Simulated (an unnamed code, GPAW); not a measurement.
TlBiS$_{2}$: GLLB-SC, run from Python

These are simulated results from GPAW 26.7.0, not measurements. The cell was built from a prototype and was relaxed with r2SCAN in plane waves (unnamed code). It may be hypothetical. All runs are without spin polarisation.

Space group R-3m (No. 166), trigonal; conventional cell a = 4.123 Å, c = 22.255 Å, 27.30 Å³ an atom. Around Tl lie 6 S at 3.20 Å; around Bi lie 6 S at 2.85 Å; around S lie 3 Bi at 2.85 Å and 3 Tl at 3.20 Å.

GLLB-SC is a model potential. Its fundamental gap is the Kohn-Sham gap plus a derivative discontinuity, which the script evaluates at the band edges among the listed k points. Its total energy isn't variational and serves nothing here.

Input script:

```python
import json
from ase import Atoms
from gpaw import GPAW, PW, FermiDirac

atoms = Atoms(['Tl', 'Bi', 'S', 'S'],
              cell=[[2.061489, 1.190201, 7.418254], [-2.061489, 1.190201, 7.418254], [-0.0, -2.380403, 7.418254]],
              scaled_positions=[[1.0, 0.0, 0.0], [0.5, 0.5, 0.5], [0.236938, 0.236938, 0.236938], [0.763062, 0.763062, 0.763062]],
              pbc=True)
calc = GPAW(mode=PW(400), xc='GLLBSC', kpts={'size': (6, 6, 6), 'gamma': True},
            occupations=FermiDirac(0.02), maxiter=100, legacy_gpaw=True, txt='gpaw.txt')
atoms.calc = calc
res = {'energy': atoms.get_potential_energy(force_consistent=True)}
res['electrons'] = calc.get_number_of_electrons()
res['k'] = calc.get_ibz_k_points().tolist()
res['levels'] = [calc.get_eigenvalues(kpt=i).tolist() for i in range(len(res['k']))]
points = [[0.0, 0.0, 0.0], [0.5, 0.5, 0.5], [0.816172, 0.183828, 0.5], [0.5, -0.183828, 0.183828], [0.5, 0.0, 0.0], [0.341914, -0.341914, 0.0], [0.658086, 0.0, 0.341914], [0.5, 0.0, 0.5]]
bands = calc.fixed_density(kpts=points, symmetry='off', nbands=round(res['electrons']) // 2 + 6, convergence={'bands': -2}, txt='bands.txt')
res['points'] = [bands.get_eigenvalues(kpt=i).tolist() for i in range(len(points))]
homo, lumo = bands.get_homo_lumo()
potential = calc.hamiltonian.xc.response.calculate_discontinuity_potential(homo, lumo)
res['discontinuity'] = bands.hamiltonian.xc.response.calculate_discontinuity(potential)
json.dump(res, open('results.json', 'w'))
print('free energy (eV):', round(res['energy'], 5))
```

Command: `python run.py`.

The log gpaw.txt, trimmed of paths, versions and times, then the last line on the terminal. An iter line gives the energy in eV and the logarithms of the changes of orbitals (plane waves alone) and density (c: converged):

```
___ ___ ___ _ _ _
 |   |   |_  | | | |

 | | | | | . | | | |

 |__ |  _|___|_____|  26.7.0
 |___|_|

Input parameters:
  kpts: {gamma: True,
         size: (6, 6, 6)}
  maxiter: 100
  mode: {ecut: 400.0,
         name: pw}
  occupations: {fixmagmom: False,
                name: fermi-dirac,
                width: 0.02}
  xc: GLLBSC

System changes: positions, numbers, cell, pbc, initial_charges, initial_magmoms

Initialize ...

species:
  Tl:
    name:    Thallium
    Z:       81.0
    valence: 13
    core:    68
    charge:  0.0  # [|e|]
    compensation charges:
      type: gauss
      rc: 0.38  # [Å]
      lmax: 2
    cutoffs:
      filter: 2.11  # [Å]
      core: 2.55  # [Å]
    projectors
    | kind |    occ | energy [eV] | rcut [Å] |

    |------|--------|-------------|----------|

    |   6s |  2.000 |      -9.910 |    1.212 |

    |   6p |  1.000 |      -2.880 |    1.270 |

    |   5d | 10.000 |     -16.502 |    1.191 |

    |    s |        |      17.302 |    1.212 |

    |    p |        |      24.332 |    1.270 |

    |    d |        |      10.709 |    1.191 |

    Using partial waves for Tl as LCAO basis

  Bi:
    name:    Bismuth
    Z:       83.0
    valence: 15
    core:    68
    charge:  0.0  # [|e|]
    compensation charges:
      type: gauss
      rc: 0.38  # [Å]
      lmax: 2
    cutoffs:
      filter: 2.23  # [Å]
      core: 2.33  # [Å]
    projectors
    | kind |    occ | energy [eV] | rcut [Å] |

    |------|--------|-------------|----------|

    |   6s |  2.000 |     -15.926 |    1.286 |

    |   6p |  3.000 |      -6.531 |    1.275 |

    |   5d | 10.000 |     -28.645 |    1.349 |

    |    s |        |      11.285 |    1.286 |

    |    p |        |      20.681 |    1.275 |

    |    d |        |      -1.433 |    1.349 |

    Using partial waves for Bi as LCAO basis

  S:
    name:    Sulfur
    Z:       16.0
    valence: 6
    core:    10
    charge:  0.0  # [|e|]
    compensation charges:
      type: gauss
      rc: 0.24  # [Å]
      lmax: 2
    cutoffs:
      filter: 1.77  # [Å]
      core: 1.66  # [Å]
    projectors
    | kind |    occ | energy [eV] | rcut [Å] |

    |------|--------|-------------|----------|

    |   3s |  2.000 |     -20.260 |    0.974 |

    |   3p |  4.000 |     -10.120 |    0.979 |

    |    s |        |       6.952 |    0.974 |

    |    p |        |      17.091 |    0.979 |

    |    d |        |       0.000 |    0.900 |

    Using partial waves for S as LCAO basis

Reference energy: -1156277.968834  # eV

Spin-paired calculation

Convergence criteria:
 Maximum [total energy] change in last 3 cyles: 0.0005 eV / valence electron
 Maximum integral of absolute [dens]ity change: 0.0001 electrons / valence electron
 Maximum integral of absolute [eigenst]ate change: 4e-08 eV^2 / valence electron
 Maximum number of scf [iter]ations: 100
 (Square brackets indicate name in SCF output, whereas a 'c' in
 the SCF output indicates the quantity has converged.)

Symmetries present (total): 4

  ( 1  0  0)  ( 0  1  0)  ( 0 -1  0)  (-1  0  0)
  ( 0  1  0)  ( 1  0  0)  (-1  0  0)  ( 0 -1  0)
  ( 0  0  1)  ( 0  0  1)  ( 0  0 -1)  ( 0  0 -1)

216 k-points: 6 x 6 x 6 Monkhorst-Pack grid + [1/12,1/12,1/12]
68 k-points in the irreducible part of the Brillouin zone
       k-points in crystal coordinates                weights
   0:     0.00000000    0.00000000    0.00000000          1/216
   1:     0.00000000    0.00000000    0.16666667          2/216
   2:     0.00000000    0.00000000    0.33333333          2/216
   3:     0.00000000    0.00000000    0.50000000          1/216
   4:     0.16666667   -0.16666667    0.00000000          2/216
   5:     0.16666667   -0.16666667    0.16666667          4/216
   6:     0.16666667   -0.16666667    0.33333333          4/216
   7:     0.16666667   -0.16666667    0.50000000          2/216
   8:     0.16666667    0.00000000   -0.33333333          4/216
   9:     0.16666667    0.00000000   -0.16666667          4/216
          ...
  67:     0.50000000    0.50000000    0.50000000          1/216

Wave functions: Plane wave expansion
  Cutoff energy: 400.000 eV
  Number of coefficients (min, max): 1974, 2007
  Pulay-stress correction: 0.000000 eV/Ang^3 (de/decut=0.000000)
  Using FFTW library
  ScaLapack parameters: grid=1x1, blocksize=None
  Wavefunction extrapolation:
    Improved wavefunction reuse through dual PAW basis

Occupation numbers: Fermi-Dirac:
  width: 0.0200  # eV

Eigensolver
   Davidson(niter=2)

Densities:
  Coarse grid: 36*36*36 grid
  Fine grid: 72*72*72 grid
  Total Charge: 0.000000

Density mixing:
  Method: separate
  Backend: msr1
  Linear mixing parameter: 0.05
  old densities: 10
  Width of damping distribution: 1.1
  Damping of long wavelength oscillations: 20

Hamiltonian:
  XC and Coulomb potentials evaluated on a 72*72*72 grid
  Using the GLLBSC Exchange-Correlation functional
  External potential:
    NoExternalPotential

XC parameters: GLLBSC functional being used consists of
  -----------------------------------------------------------------------
  | Weight | Module     | Description                                   |

  -----------------------------------------------------------------------
  |  1.000 | SCREENING  | GGA_X_PBE_SOL with 2 nearest neighbor stencil |

  |  1.000 | RESPONSE   | eps=0.0500 eV                                 |

  |  1.000 | XC         | GGA_C_PBE_SOL with 2 nearest neighbor stencil |

  -----------------------------------------------------------------------

Total number of cores used: 1

Number of atoms: 4
Number of atomic orbitals: 26
Number of bands in calculation: 26
Number of valence electrons: 40
Bands to converge: occupied

... initialized

Initializing position-dependent things.

Density initialized from atomic densities
Creating initial wave functions:
  26 bands from LCAO basis set
Positions:
   0 Tl     2.061489    1.190201    7.418254    ( 0.0000,  0.0000,  0.0000)
   1 Bi     0.000000   -0.000000   11.127381    ( 0.0000,  0.0000,  0.0000)
   2 S     -0.000000   -0.000000    5.272999    ( 0.0000,  0.0000,  0.0000)
   3 S     -0.000000   -0.000001   16.981763    ( 0.0000,  0.0000,  0.0000)

Unit cell:
           periodic     x           y           z      points  spacing
  1. axis:    yes    2.061489    1.190201    7.418254    36     0.0979
  2. axis:    yes   -2.061489    1.190201    7.418254    36     0.0979
  3. axis:    yes   -0.000000   -2.380403    7.418254    36     0.0979

  Lengths:   7.790816   7.790816   7.790816
  Angles:   30.686972  30.686972  30.686970

Effective grid spacing dv^(1/3) = 0.1328

iter:   1   -21.513359
iter:   2   -20.548940   -1.16  -1.08
iter:   3   -19.122006   -1.31  -1.13
iter:   4   -18.405343   -1.81  -1.45
iter:   5   -18.396137   -2.89  -1.61
iter:   6   -18.060627   -2.46  -1.68
iter:   7   -18.109485   -3.57  -2.09
iter:   8   -18.094700   -4.14  -2.16
iter:   9   -18.095862c  -4.07  -2.44
iter:  10   -18.093550c  -4.63  -2.78
iter:  11   -18.094941c  -5.23  -2.99
iter:  12   -18.091692c  -5.32  -3.34
iter:  13   -18.092050c  -6.63  -4.15c
iter:  14   -18.091239c  -7.15  -4.42c
iter:  15   -18.091695c  -8.20c -4.44c

Converged after 15 iterations.

Energy contributions relative to reference atoms: (reference = -1156277.968834)

Kinetic:        +91.107460
Potential:      -86.230245
External:        +0.000000
XC:             -22.119847
Entropy (-ST):   -0.000000
Local:           -0.849063
SIC:             +0.000000
--------------------------
Free energy:    -18.091695
Extrapolated:   -18.091695

GLLBSC response reference energy: 4.53895 eV (from HOMO)

Showing only first 2 kpts
 Kpt  Band  Eigenvalues  Occupancy
  0    18      2.92959    2.00000
  0    19      4.53867    2.00000
  0    20      5.42299    0.00000
  0    21      6.88445    0.00000

  1    18      3.14068    2.00000
  1    19      3.81835    2.00000
  1    20      6.38498    0.00000
  1    21      7.34439    0.00000

Fermi level: 4.95421

Gap: 0.884 eV
Transition (v -> c):
  (s=0, k=0, n=19, [0.00, 0.00, 0.00]) -> (s=0, k=0, n=20, [0.00, 0.00, 0.00])
No difference between direct/indirect transitions

free energy (eV): -18.0917
```

The gap in the log is over the mesh alone; results.json adds the listed points. GLLB-SC gives a gap of 1.26 eV (0.884 eV Kohn-Sham over the listed points plus 0.376 eV discontinuity). On the same cell, plane-wave PBE (unnamed code, 8×8×8 k points and the special points) gives a gap of 0.47 eV and r2SCAN a gap of 0.71 eV; on shared hosts these took about 9.3 and 24 core-seconds on the 4-atom cell. Spin-orbit coupling, left out in all these runs, can cut or reorder the gap by tenths of an eV, up to about 1 eV with Pb or Bi.

Spin-orbit coupling is left out; in compounds of Pb, Bi, Tl or Hg it can lower a gap by up to about 1 eV, split its edges or invert the bands.
